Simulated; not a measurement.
# B on Ag(110): change of the work function, part 3 of 5

Aim: the work function of Ag(110) at several coverages of B (shortbridge site), and the dipole that each adsorbate carries.

Plane-wave DFT, PBE, built-in PAW (the session's first sound run).

So far, work function, upper face (eV): step 2 (the clean slab) 4.20; step 3 (21 atoms, coverage 0.25 ML, cell 2x2) 4.74.

### Step 4. Adsorbate added, k-mesh 4×5×1, coverage 0.5 ML

System of this step: Ag10B (B/Ag(110)). The cell holds 22 atoms: 20 Ag and 2 B. Its edges and angles: a = 8.180 Å, b = 5.784 Å, c = 25.617 Å, α = 90.0°, β = 90.0°, γ = 90.0°. Vacuum lies along c.

Another coverage, to see how the dipoles act on each other as their distance changes.

The input, input.yaml:

```yaml
crystal:
  lattice:
    - [8.18, 0.0, 0.0]
    - [0.0, 5.7841334702, 0.0]
    - [0.0, 0.0, 25.6172616083]
  atoms:
    - { symbol: Ag, position: [0.0, 0.0, 0.3513256076] }
    - { symbol: Ag, position: [0.25, 0.25, 0.4077732245] }
    - { symbol: Ag, position: [0.0, 0.0, 0.4659453225] }
    - { symbol: Ag, position: [0.25, 0.25, 0.5255371925] }
    - { symbol: Ag, position: [0.0, 0.0, 0.5793581027] }
    - { symbol: Ag, position: [0.0, 0.5, 0.3513256076] }
    - { symbol: Ag, position: [0.25, 0.75, 0.4077732245] }
    - { symbol: Ag, position: [0.0, 0.5, 0.4659453225] }
    - { symbol: Ag, position: [0.25, 0.75, 0.5255371925] }
    - { symbol: Ag, position: [0.0, 0.5, 0.5793581027] }
    - { symbol: Ag, position: [0.5, 0.0, 0.3513256076] }
    - { symbol: Ag, position: [0.75, 0.25, 0.4077732245] }
    - { symbol: Ag, position: [0.5, 0.0, 0.4659453225] }
    - { symbol: Ag, position: [0.75, 0.25, 0.5255371925] }
    - { symbol: Ag, position: [0.5, 0.0, 0.5793581027] }
    - { symbol: Ag, position: [0.5, 0.5, 0.3513256076] }
    - { symbol: Ag, position: [0.75, 0.75, 0.4077732245] }
    - { symbol: Ag, position: [0.5, 0.5, 0.4659453225] }
    - { symbol: Ag, position: [0.75, 0.75, 0.5255371925] }
    - { symbol: Ag, position: [0.5, 0.5, 0.5793581027] }
    - { symbol: B, position: [0.0, 0.25, 0.6486743924] }
    - { symbol: B, position: [0.5, 0.75, 0.6486743924] }
kpoints:
  mp_grid: { grid: [4, 5, 1] }
hamiltonian:
  xc: pbe
scf:
  occupations: { method: fermi_dirac, width: 0.1 }
  convergence: { dr2_threshold: 1.0e-08 }
efield:
  axis: 3
  dipole_correction: true
  ramp_position: 0.97
  ramp_width: 0.06
relax:
  f_tol: 0.02
  max_steps: 60
  constraints: [{ sites: [0, 1, 5, 6, 10, 11, 15, 16] }]
output:
  bader: true
  dos: { projected: true, e_range: [-8, 4] }
  write_potential: true
  write_density: true
  volumetric_format: npy
```

Started as:

```console
> dft run input.yaml --threads 4 --pin off --max-ram 12288MiB --backend cpu --events-out ev --progress --plain --runs-dir out
```

Numbers of over 12 decimals in the logs are rounded to 6 here.

Log:

```text
[...]
Crystal: 22 atoms, lattice volume = 1212.061 Å³
Basis set: ecut = 420 eV, 23681 PW (Γ), exchange–correlation on 120×80×360 points (8 copies of the dense FFT grid, shifted against one another)
Bands: 232, of which v1, the nominal top of the filled ones, is band 193 counted from 1 (192 counted from 0)
Symmetry: 8 space group operations
[...]
k-points: 9 of 20
[...]
SCF iter   1: F=—  HF=-152110.037236 eV  |F-HF|=—  |Δ(HF+E_count)|=         —  Δρ=2.25e-3  dr2=2.90e-1  ethr=1.77e-3  p=-0.277 e·Å  D=-4.14e-2 V/Å  ΔV_dip=1.06 eV  dr2_dipole=9.66e-2  V_vac-E_F(+/−)=5.09/4.03 eV  ⟨swp⟩=8.9  Hψ=8832  notcnv=0  defer=100
[...]
SCF iter  11: F=-152110.037989 eV  HF=-152110.037989 eV  |F-HF|=9.69e-9  |Δ(HF+E_count)|=   6.72e-9  Δρ=2.36e-7  dr2=9.08e-10  ethr=2.59e-12  p=-0.230 e·Å  D=-3.43e-2 V/Å  ΔV_dip=0.88 eV  dr2_dipole=2.03e-12  V_vac-E_F(+/−)=5.03/4.15 eV  ⟨swp⟩=18.9  Hψ=15032  notcnv=0
SCF 1 converged in 11 iterations: F = -152110.037989 eV  dr2 = 9.08e-10
[...]
relax step   1: F+E_penalty+E_count = -152110.03798944 eV  Δ(F+E_penalty+E_count) = +0.000e0 eV  max|allowed force component| = 1.410e0 eV/Å  Δτ_max = 0.0000 Å  (11 SCF iters, accepted)
[...]
SCF iter  10: F=-152110.502641 eV  HF=-152110.502641 eV  |F-HF|=4.80e-8  |Δ(HF+E_count)|=   1.32e-8  Δρ=5.42e-7  dr2=4.49e-9  ethr=2.59e-12  p=-0.231 e·Å  D=-3.46e-2 V/Å  ΔV_dip=0.89 eV  dr2_dipole=1.72e-11  V_vac-E_F(+/−)=5.07/4.19 eV  ⟨swp⟩=15.1  Hψ=14063  notcnv=0
SCF 2 converged in 10 iterations: F = -152110.502641 eV  dr2 = 4.49e-9
[...]
relax step   2: F+E_penalty+E_count = -152110.50264103 eV  Δ(F+E_penalty+E_count) = -4.647e-1 eV  max|allowed force component| = 8.392e-1 eV/Å  Δτ_max = 0.1712 Å  (10 SCF iters, accepted)
SCF iter   1: F=—  HF=-152110.671144 eV  |F-HF|=—  |Δ(HF+E_count)|=         —  Δρ=4.71e-3  dr2=6.99e-1  ethr=1.80e-3  p=-0.231 e·Å  D=-3.46e-2 V/Å  ΔV_dip=0.89 eV  dr2_dipole=6.60e-2  V_vac-E_F(+/−)=5.11/4.22 eV  ⟨swp⟩=3.8  Hψ=4274  notcnv=0  defer=181
[...]
SCF iter  10: F=-152110.581510 eV  HF=-152110.581510 eV  |F-HF|=1.74e-8  |Δ(HF+E_count)|=   6.16e-8  Δρ=4.82e-7  dr2=4.17e-9  ethr=2.59e-12  p=-0.226 e·Å  D=-3.38e-2 V/Å  ΔV_dip=0.87 eV  dr2_dipole=1.65e-10  V_vac-E_F(+/−)=5.09/4.23 eV  ⟨swp⟩=12.4  Hψ=14045  notcnv=0
SCF 3 converged in 10 iterations: F = -152110.581510 eV  dr2 = 4.17e-9
relax step   3: F+E_penalty+E_count = -152110.58150956 eV  Δ(F+E_penalty+E_count) = -7.887e-2 eV  max|allowed force component| = 5.739e-1 eV/Å  Δτ_max = 0.1932 Å  (10 SCF iters, accepted)
[...]
relax step   4: F+E_penalty+E_count = -152110.63876884 eV  Δ(F+E_penalty+E_count) = -5.726e-2 eV  max|allowed force component| = 6.012e-2 eV/Å  Δτ_max = 0.0375 Å  (9 SCF iters, accepted)
SCF iter   1: F=—  HF=-152110.640586 eV  |F-HF|=—  |Δ(HF+E_count)|=         —  Δρ=2.52e-4  dr2=8.95e-4  ethr=8.85e-6  p=-0.227 e·Å  D=-3.39e-2 V/Å  ΔV_dip=0.87 eV  dr2_dipole=3.81e-5  V_vac-E_F(+/−)=5.09/4.22 eV  ⟨swp⟩=2.3  Hψ=3659  notcnv=0  defer=184
[...]
SCF iter   7: F=-152110.639915 eV  HF=-152110.639915 eV  |F-HF|=5.38e-9  |Δ(HF+E_count)|=   2.67e-8  Δρ=5.16e-7  dr2=3.33e-9  ethr=2.59e-12  p=-0.228 e·Å  D=-3.40e-2 V/Å  ΔV_dip=0.87 eV  dr2_dipole=4.70e-11  V_vac-E_F(+/−)=5.09/4.22 eV  ⟨swp⟩=11.4  Hψ=13361  notcnv=0
SCF 5 converged in 7 iterations: F = -152110.639915 eV  dr2 = 3.33e-9
relax step   5: F+E_penalty+E_count = -152110.63991549 eV  Δ(F+E_penalty+E_count) = -1.147e-3 eV  max|allowed force component| = 3.015e-3 eV/Å  Δτ_max = 0.0085 Å  (7 SCF iters, accepted)
[...]
SCF converged after 7 iterations
Free energy (F): -152110.639915 eV
[...]
Internal energy: -152110.363717 eV  (E = F + TS)
E sigma→0 (E₀):  -152110.501816 eV
Entropy (-TS):   -0.276198 eV (-12.554 meV/atom)
Fermi energy:    1.744368 eV
Dipole field:    D = -0.033978 V/Å  (p = -0.227591 e·Å, saw-weighted, corrected)
Work function:   Φ+ = 5.0899 eV   Φ− = 4.2195 eV
[...]
--- Forces (eV/Å), atoms counted from 1 ---
  atom   1  Ag     0.00000000    -0.06344602     0.14968418
  atom   2  Ag     0.01574076     0.00000000    -0.14834618
  atom   3  Ag     0.00000000     0.00117104    -0.00301494
  atom   4  Ag    -0.00012599    -0.00000000    -0.00007067
  atom   5  Ag    -0.00000000     0.00203422     0.00235539
  atom   6  Ag     0.00000000     0.06344602     0.14968418
  atom   7  Ag    -0.01574076     0.00000000    -0.14834618
  atom   8  Ag    -0.00000000    -0.00117104    -0.00301494
  atom   9  Ag     0.00012599     0.00000000    -0.00007067
  atom  10  Ag     0.00000000    -0.00203422     0.00235539
  atom  11  Ag     0.00000000     0.06344602     0.14968418
  atom  12  Ag    -0.01574076     0.00000000    -0.14834618
  atom  13  Ag    -0.00000000    -0.00117104    -0.00301494
  atom  14  Ag     0.00012599     0.00000000    -0.00007067
  atom  15  Ag     0.00000000    -0.00203422     0.00235539
  atom  16  Ag     0.00000000    -0.06344602     0.14968418
  atom  17  Ag     0.01574076     0.00000000    -0.14834618
  atom  18  Ag     0.00000000     0.00117104    -0.00301494
  atom  19  Ag    -0.00012599    -0.00000000    -0.00007067
  atom  20  Ag    -0.00000000     0.00203422     0.00235539
  atom  21  B     -0.00000000    -0.00000000    -0.00121555
  atom  22  B     -0.00000000    -0.00000000    -0.00121555
  max |Σ_I F_I| component: 5.36e-8 eV/Å
--- Band table (eV; the first three rows and the last of 9) ---
  k-point 0: bands = [... 189 lower, 1.2627, 1.5178, 1.5983, 1.8261, 1.9807, 2.2237, 2.3510, 2.5001, ... 35 higher]
  k-point 1: bands = [... 189 lower, 0.6199, 0.7111, 1.3029, 1.7239, 1.7545, 2.0238, 2.0423, 2.6382, ... 35 higher]
  k-point 2: bands = [... 189 lower, 0.6727, 0.7382, 0.8973, 1.2683, 1.3832, 1.6147, 2.3193, 2.3479, ... 35 higher]
  k-point 8: bands = [... 189 lower, 0.1864, 1.1634, 1.1634, 2.0281, 2.0281, 2.5043, 2.5043, 2.9468, ... 35 higher]
--- Relaxed structure (5 steps of the walk, 5 accepted, 0 SCFs on fresh bases) ---
  F+E_penalty+E_count = -152110.63991549 eV   max|allowed force component| = 3.015e-3 eV/Å
  atoms:
    - { symbol: Ag, position: [0.0, 0.0, 0.3513256076] }
    - { symbol: Ag, position: [0.250000, 0.250000, 0.4077732245] }
    - { symbol: Ag, position: [4.265416957982561e-19, -0.0006704, 0.466763] }
    - { symbol: Ag, position: [0.248257, 0.250000, 0.525026] }
    - { symbol: Ag, position: [1.1355189453877782e-18, -0.012400, 0.581535] }
    - { symbol: Ag, position: [0.0, 0.500000, 0.3513256076] }
    - { symbol: Ag, position: [0.250000, 0.750000, 0.4077732245] }
    - { symbol: Ag, position: [4.265416957982557e-19, 0.500670, 0.466763] }
    - { symbol: Ag, position: [0.251743, 0.750000, 0.525026] }
    - { symbol: Ag, position: [1.1355189453877766e-18, 0.512400, 0.581535] }
    - { symbol: Ag, position: [0.500000, 0.0, 0.3513256076] }
    - { symbol: Ag, position: [0.750000, 0.250000, 0.4077732245] }
    - { symbol: Ag, position: [0.500000, 0.0006704, 0.466763] }
    - { symbol: Ag, position: [0.751743, 0.250000, 0.525026] }
    - { symbol: Ag, position: [0.500000, 0.012400, 0.581535] }
    - { symbol: Ag, position: [0.500000, 0.500000, 0.3513256076] }
    - { symbol: Ag, position: [0.750000, 0.750000, 0.4077732245] }
    - { symbol: Ag, position: [0.500000, 0.499330, 0.466763] }
    - { symbol: Ag, position: [0.748257, 0.750000, 0.525026] }
    - { symbol: Ag, position: [0.500000, 0.487600, 0.581535] }
    - { symbol: B, position: [-6.794468412963975e-18, 0.250000, 0.635646] }
    - { symbol: B, position: [0.500000, 0.750000, 0.635646] }
--- Bader charges: 22 sites ---
  site symbol  charge [e]  shift [e]
     0     Ag     -0.0101     0.0000
     1     Ag     -0.0051     0.0000
     2     Ag      0.0161     0.0000
     3     Ag     -0.0111     0.0000
     4     Ag     -0.0734     0.0036
     5     Ag     -0.0101     0.0000
     6     Ag     -0.0051     0.0000
     7     Ag      0.0161     0.0000
     8     Ag     -0.0111     0.0000
     9     Ag     -0.0734     0.0036
    10     Ag     -0.0101     0.0000
    11     Ag     -0.0051     0.0000
    12     Ag      0.0161     0.0000
    13     Ag     -0.0111     0.0000
    14     Ag     -0.0734     0.0036
    15     Ag     -0.0101     0.0000
    16     Ag     -0.0051     0.0000
    17     Ag      0.0161     0.0000
    18     Ag     -0.0111     0.0000
    19     Ag     -0.0734     0.0036
    20      B      0.1671     0.0072
    21      B      0.1671     0.0072
  estimated error of the sums over rays = 2.6e-4 e
```

Elapsed: 9.4 min, on 4 threads of Arm Neoverse V1, shared host; peak memory 6.1 GiB; 36 min of CPU time.

Step by step:

```
step  energy less that of the first step (eV)  largest force component (eV/Å)
   1                                   0.0000                          1.4103
   2                                  -0.4647                          0.8392
   3                                  -0.5435                          0.5739
   4                                  -0.6008                          0.0601
   5                                  -0.6019                          0.0030
```

Forces are held to the 8 operations that the run works with; a distortion that breaks them can't arise in this run.

The atoms that moved most (Å):

```csv
atom,dx,dy,dz,length
B21,0.000,0.000,-0.334,0.334
B22,0.000,0.000,-0.334,0.334
Ag10,0.000,0.072,0.056,0.091
Ag5,0.000,-0.072,0.056,0.091
Ag15,0.000,0.072,0.056,0.091
Ag20,0.000,-0.072,0.056,0.091
Ag8,0.000,0.004,0.021,0.021
Ag18,0.000,-0.004,0.021,0.021
```

Final coordinates:

```cif
data_structure
_symmetry_space_group_name_H-M 'P 1'
_symmetry_Int_Tables_number 1
_cell_length_a 8.1800
_cell_length_b 5.7841
_cell_length_c 25.6173
_cell_angle_alpha 90.000
_cell_angle_beta 90.000
_cell_angle_gamma 90.000
_cell_volume 1212.06
loop_
_atom_site_label
_atom_site_type_symbol
_atom_site_fract_x
_atom_site_fract_y
_atom_site_fract_z
_atom_site_occupancy
Ag1 Ag 0.00000 0.00000 0.35133 1
Ag2 Ag 0.25000 0.25000 0.40777 1
Ag3 Ag 0.00000 0.99933 0.46676 1
Ag4 Ag 0.24826 0.25000 0.52503 1
Ag5 Ag 0.00000 0.98760 0.58154 1
Ag6 Ag 0.00000 0.50000 0.35133 1
Ag7 Ag 0.25000 0.75000 0.40777 1
Ag8 Ag 0.00000 0.50067 0.46676 1
Ag9 Ag 0.25174 0.75000 0.52503 1
Ag10 Ag 0.00000 0.51240 0.58154 1
Ag11 Ag 0.50000 0.00000 0.35133 1
Ag12 Ag 0.75000 0.25000 0.40777 1
Ag13 Ag 0.50000 0.00067 0.46676 1
Ag14 Ag 0.75174 0.25000 0.52503 1
Ag15 Ag 0.50000 0.01240 0.58154 1
Ag16 Ag 0.50000 0.50000 0.35133 1
Ag17 Ag 0.75000 0.75000 0.40777 1
Ag18 Ag 0.50000 0.49933 0.46676 1
Ag19 Ag 0.74826 0.75000 0.52503 1
Ag20 Ag 0.50000 0.48760 0.58154 1
B21 B 0.00000 0.25000 0.63565 1
B22 B 0.50000 0.75000 0.63565 1
```

Numbers from this step:

```
energy at zero smearing        : -152110.5018 eV
work function, upper face      : 5.090 eV
work function, lower face      : 4.220 eV
dipole along the normal        : -0.2276 e·Å
step between the vacuum levels : 0.8704 eV
```

The density of states has structure finer than the step of the table below, so its rows give means over 0.5 eV, whole bins alone (the curve runs from -8 to 1.98 eV). Peaks (eV: height): -5.41: 95.3, -4.96: 194, -4.81: 98.8, -4.30: 121, -4.21: 147, -3.82: 99.1, -3.55: 95.4.

Density of states against energy, zero at the Fermi level; means over each step:

```
energy (eV)  density of states (states/eV a cell)
       -7.5                                  1.06
       -7.0                                 0.400
       -6.5                                  3.51
       -6.0                                  31.3
       -5.5                                  60.6
       -5.0                                  69.0
       -4.5                                  66.1
       -4.0                                  66.7
       -3.5                                  69.4
       -3.0                                  53.3
       -2.5                                  7.01
       -2.0                                  5.46
       -1.5                                  4.80
       -1.0                                  6.33
       -0.5                                  7.88
        0.0                                  8.57
        0.5                                  8.45
        1.0                                  10.0
        1.5                                  7.81
```

Projected DOS per atom over height of the atomic layer and energy from the Fermi level. Layers: Ag4 Ag4 Ag4 Ag4 Ag4 B2 from below.

Ten even steps from '_' (0.00 states/eV) to '@' (5.06 states/eV), each cell a mean:
```
__________..
__________--
__________--
__________::
__________::
__________..
__________..
____________
____________
____________
----::::__..
@@######::__
%%++**##==__
%%==****++__
++**++++%%__
==##==++##__
::**##++##__
__::======__
____________
____________
____________
________..::
```
Columns: height of the atomic layer (Å) from 9 to 16.3; rows upwards: energy from the Fermi level (eV) from -7.96 to 1.95.

The relaxation took 5 steps and lowered the energy by 0.60 eV; the largest force on the free atoms ends at 0.0030 eV/Å.

The covered face has 5.09 eV, +0.89 eV against the clean one; the bare back face has moved by +0.03 eV, a measure of how thin the slab is.

### Step 5. Adsorbate added, k-mesh 7×10×1, coverage 1 ML

System of this step: Ag5B (B/Ag(110)). The cell holds 6 atoms: 5 Ag and 1 B. Cell: a = 4.090 Å, b = 2.892 Å, c = 25.617 Å, α = 90.0°, β = 90.0°, γ = 90.0°. Vacuum lies along c.

Another coverage, to see how the dipoles act on each other as their distance changes.

input.yaml, the sections that differ from step 4:

```yaml
crystal:
  lattice:
    - [4.09, 0.0, 0.0]
    - [0.0, 2.8920667351, 0.0]
    - [0.0, 0.0, 25.6172616083]
  atoms:
    - { symbol: Ag, position: [0.0, 0.0, 0.3513256076] }
    - { symbol: Ag, position: [0.5, 0.5, 0.4077732245] }
    - { symbol: Ag, position: [0.0, 0.0, 0.4659453225] }
    - { symbol: Ag, position: [0.5, 0.5, 0.5255371925] }
    - { symbol: Ag, position: [0.0, 0.0, 0.5793581027] }
    - { symbol: B, position: [0.0, 0.5, 0.6486743924] }
kpoints:
  mp_grid: { grid: [7, 10, 1] }
relax:
  f_tol: 0.02
  max_steps: 60
  constraints: [{ sites: [0, 1] }]
output:
  bader: true
  write_potential: true
  write_density: true
  volumetric_format: npy
# hamiltonian, scf, efield: as in step 4
```

Log:

```text
[...]
Crystal: 6 atoms, lattice volume = 303.015 Å³
Basis set: ecut = 420 eV, 5909 PW (Γ), exchange–correlation on 60×40×360 points (8 copies of the dense FFT grid, shifted against one another)
Bands: 59, of which v1, the nominal top of the filled ones, is band 49 counted from 1 (48 counted from 0)
Symmetry: 4 space group operations
[...]
- { symbol: B, position: [-5.062643883200066e-18, 0.500000, 0.643821] }
--- Bader charges: 6 sites ---
  site symbol  charge [e]  shift [e]
     0     Ag     -0.0115     0.0000
     1     Ag     -0.0044     0.0000
     2     Ag      0.0136     0.0000
     3     Ag     -0.0176     0.0000
     4     Ag     -0.1164     0.0053
     5      B      0.1364     0.0053
  estimated error of the sums over rays = 3.1e-4 e
[key lines of the parts left out:]
SCF converged after 9 iterations
Free energy (F): -38103.843236 eV
Fermi energy:    1.959653 eV
Dipole field:    D = -0.036165 V/Å  (p = -0.060560 e·Å, saw-weighted, corrected)
Work function:   Φ+ = 5.1229 eV   Φ− = 4.1964 eV
```

It took 55 s on 4 threads; peak memory 0.8 GiB; 3.6 min of CPU time.

Relaxation path:

| step | energy less that of the first step (eV) | largest force component (eV/Å) |
| --- | --- | --- |
| 1 | 0.0000 | 1.0069 |
| 2 | -0.0823 | 0.5379 |
| 3 | -0.1085 | 0.3200 |
| 4 | -0.1176 | 0.0183 |

The run keeps the 4 symmetry operations that it works with, so distortions that break them were not tested.

The atoms that moved most (Å):

| atom | dx | dy | dz | length |
| --- | --- | --- | --- | --- |
| B6 | 0.000 | 0.000 | -0.124 | 0.124 |
| Ag5 | 0.000 | 0.000 | 0.102 | 0.102 |
| Ag3 | 0.000 | 0.000 | 0.025 | 0.025 |
| Ag4 | 0.000 | 0.000 | -0.019 | 0.019 |

The relaxed structure:

```cif
data_structure
_symmetry_space_group_name_H-M 'P 1'
_symmetry_Int_Tables_number 1
_cell_length_a 4.0900
_cell_length_b 2.8921
_cell_length_c 25.6173
_cell_angle_alpha 90.000
_cell_angle_beta 90.000
_cell_angle_gamma 90.000
_cell_volume 303.02
loop_
_atom_site_label
_atom_site_type_symbol
_atom_site_fract_x
_atom_site_fract_y
_atom_site_fract_z
_atom_site_occupancy
Ag1 Ag 0.00000 0.00000 0.35133 1
Ag2 Ag 0.50000 0.50000 0.40777 1
Ag3 Ag 0.00000 0.00000 0.46691 1
Ag4 Ag 0.50000 0.50000 0.52480 1
Ag5 Ag 0.00000 0.00000 0.58335 1
B6 B 0.00000 0.50000 0.64382 1
```

The relaxation took 4 steps and lowered the energy by 0.12 eV; the largest force on the free atoms ends at 0.018 eV/Å.

The covered face has 5.12 eV, +0.92 eV against the clean one; the bare back face has moved by +0.01 eV, a measure of how thin the slab is.

### Step 6. Work function against coverage

This step: plane-wave DFT, PBE, built-in PAW; work function against coverage.

The runs are now put side by side.

Numbers from this step:

* work function of the clean face: 4.204 eV
* largest change of the work function: 0.9193 eV

The work function of the covered face by coverage:

| coverage (adsorbates/nm²) | work function of the covered face (eV) |
| --- | --- |
| 0.00 | 4.20 |
| 2.11 | 4.74 |
| 4.23 | 5.09 |
| 8.45 | 5.12 |

The dipole per adsorbate comes from the change of the cell's dipole. Coverage, by row:

```csv
coverage (1/nm²),coverage (ML),work function (eV),change (eV),"dipole per adsorbate, positive end outwards (debye)",mean height of the added atoms over the highest substrate atom (Å)
2.114,0.25,4.741,0.5372,-0.633,1.384
4.227,0.5,5.09,0.8864,-0.537,1.386
8.454,1,5.123,0.9193,-0.286,1.549
```

(Part 3 of 5 ends here.)

[Logs are printed without paths, hosts, clocks, repeated set-up lines and the standing remarks that a program may print on its own settings, such as how far it seeks lower states.]

[Hosts, paths, dates, database ids (printed as entryN), source tags and the programs' standing remarks are cut or masked in the printed files.]

[Maps of the electrostatic potential energy from the program leave out the sawtooth potential of an applied field or a dipole correction, so their vacuum need not be flat; planar profiles and work functions include it.]

[The density of states shown here was stored with 400 of the rows of the run's finer table, so its peaks can read low, often by over a quarter, or be missed, and its means over a window can be off by a tenth or more.]
